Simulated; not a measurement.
Level of theory: DFT PBE, scalar-relativistic, plane waves, PAW. Settings: cutoff 420 eV, Γ-centred meshes spaced at most about 0.3 Å⁻¹, and about 0.25 Å⁻¹ or finer for metals (2π included), Gaussian smearing. No spin polarisation in the final relaxations.

Temperature and zero-point effects are left out.

Compare these two cells of SnGe, each relaxed at this level.

A. Space group I-4m2 (No. 119), tetragonal, a = 5.544 Å, c = 3.101 Å. Sn is surrounded by 4 Ge at 2.88 Å and 2 Sn at 3.10 Å; Ge is surrounded by 4 Sn at 2.88 Å and 2 Ge at 3.10 Å.

B. Space group P4/mmm (No. 123), tetragonal, a = 3.464 Å, c = 3.909 Å. Sn is surrounded by 8 Ge at 3.13 Å, 4 Sn at 3.46 Å and 2 Sn at 3.91 Å; Ge is surrounded by 8 Sn at 3.13 Å, 4 Ge at 3.46 Å and 2 Ge at 3.91 Å.

Question: Which form is favoured at zero pressure, and by what margin per atom?

Answer: A is lower, by 50 meV/atom. A has space group I-4m2 (No. 119), 23.8 Å³/atom and no gap on its mesh; B has the tetragonally distorted caesium chloride type, space group P4/mmm (No. 123), 23.5 Å³/atom and no gap. Counting Ge atoms around Sn (those within 1.25 times the shortest such distance or 1.15 times the sum of covalent radii; the shortest distance is added where it is long for a bond), A has Sn 4 and B has Sn 8 from 3.1 Å. Even the lower one lies +0.17 eV/atom against the reference forms of the elements (uncorrected), so neither is stable at this level. Both come from invented guesses.

Cells relaxed within their symmetry can be saddle points.

Form A is favoured by 50 meV/atom, probably because it keeps more directional s-p bonding. Its cell and contacts resemble an ordered white-tin arrangement, with Sn–Ge distances of 2.88 Å against 3.13 Å in B. Even the shorter contacts are stretched relative to a normal Sn–Ge single bond, so A is better seen as a compromise between covalent and metallic bonding than as a tetrahedral network, in keeping with its missing gap. B spreads the same valence electrons over more, weaker contacts. Since Sn and Ge have similar electronegativities, little ionic attraction is available to repay that loss, as it could in a polar caesium chloride type compound.

The positive energy against the elements fits the known poor miscibility of Ge and Sn, but it probably reflects the cost of forcing Ge out of its tetrahedral network as well as size mismatch. B is only slightly denser, so compression should favour it only weakly. The ranking does not identify the best ordered SnGe, as a zincblende arrangement, the natural competitor, is not compared.

Cost: of two of the runs behind this (PBE cell relaxation; inputs of 2 atoms), the shorter needed 6.2 min of wall time and the longer 16 min, on one thread of AMD EPYC (Zen 3). Launch command: `dft run input.yaml --threads 1 --pin off --max-ram 2560MiB --backend cpu --events-out ev --progress --plain --runs-dir out`. The hosts were shared, so the times are rough. The program was a development build.
